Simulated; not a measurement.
# A series in volume per atom on SbAs

Results calculated with an electronic-structure code, not measured. Periodic Kohn-Sham DFT of a crystal at fixed atoms; pressure and stress are positive in compression; the energy is the free energy less that of spherical unpolarised free atoms; site moments are those in the method's own spheres, positive along +z.

Cell of the first row (space group Fm-3m, No. 225):
```
cell vectors (Å)
   0.0000     2.8658     2.8658
   2.8658     0.0000     2.8658
   2.8658     2.8658     0.0000
atoms (fractions of the cell vectors)
As  0.00000  0.00000  0.00000
Sb  0.50000  0.50000  0.50000
```

Settings of every row: method all-electron LAPW; functional PBE; relativity scalar; k mesh 13x13x13; filling fermi-dirac; smearing width 0.03 eV; basis error target 1 meV/atom; nucleus gaussian.

Atom start moment: 0 on all atoms.

Limits: no spin-orbit coupling on heavy atoms; the cell comes from a prototype or a list of computed structures and needn't be the stable phase.

```csv
row,volume per atom (Å³),pressure (GPa),energy less free atoms (eV/atom)
1,23.537,4.644,-4.3221
2,24.525,?,?
3,25.026,0.025,-4.3426
4,25.526,-1.234,-4.3407
5,26.527,-3.379,-4.326
```

Question: what pressure and energy less free atoms should row 2 give?

Worked fit of pressure. Take u = (V_r/V)^(2/3) − 1 with V_r = 25.276 Å³ an atom, which is twice the finite (Eulerian) strain; such expansions in the strain, on which the Birch-Murnaghan equation of state is built, carry the rest volume and the bulk modulus. The shown rows have u = 0.04867, 0.00665, -0.00654, -0.03169. Least squares give pressure = −0.6212 + 95.37 × u + 263.24 × u² GPa; a straight line predicts inner rows, each left out in turn, worse (root mean square 0.27 against 0.00072 GPa). All shown rows lie on it to the printed digit. The pressure vanishes at u = 0.0064, or V = 25.04 Å³ an atom, and there the bulk modulus at fixed shape and fractions is B = −V dP/dV = (2/3)(1 + u) dP/du = 66.2 GPa. The withheld row has u = 0.02031, so the fit gives −0.6212 + 95.37 × (0.02031) + 263.24 × (0.02031)² = 1.424 GPa.

The calculation gave 1.421 GPa. The fit lies 0.003 GPa (0.037 % of the column's range) above it; its largest miss of a shown row is 0.000 GPa.

Worked fit of energy less free atoms. Take u = (V_r/V)^(2/3) − 1 with V_r = 25.276 Å³ an atom, which is twice the finite (Eulerian) strain; such expansions in the strain, on which the Birch-Murnaghan equation of state is built, carry the rest volume and the bulk modulus. The shown rows have u = 0.04867, 0.00665, -0.00654, -0.03169. Least squares give energy less free atoms = −4.34214 − 0.1461 × u + 11.461 × u² eV/atom; a straight line predicts inner rows, each left out in turn, worse (root mean square 0.012 against 1e-05 eV/atom). All shown rows lie on it to the printed digit. Its lowest point lies at u = 0.0064, or V = 25.04 Å³ an atom, and the curvature there gives the bulk modulus at fixed shape and fractions, B = (4/9)(1 + u)² E″(u)/V = 66 GPa. The withheld row has u = 0.02031, so the fit gives −4.34214 − 0.1461 × (0.02031) + 11.461 × (0.02031)² = -4.3404 eV/atom.

The calculation gave -4.3404 eV/atom. The fit meets it to the printed digit.

Time and hardware: 5 timed runs behind this (inputs of 2 atoms) took 12 to 24 s of wall time each (median 14 s), on one thread of Intel Xeon Platinum 8488C (Sapphire Rapids). Launch command: `dft run input.yaml --threads 1 --pin off --max-ram 2048MiB --backend cpu --events-out ev --progress --plain --runs-dir out`. The hosts were shared, so the times are rough. The program was a development build.
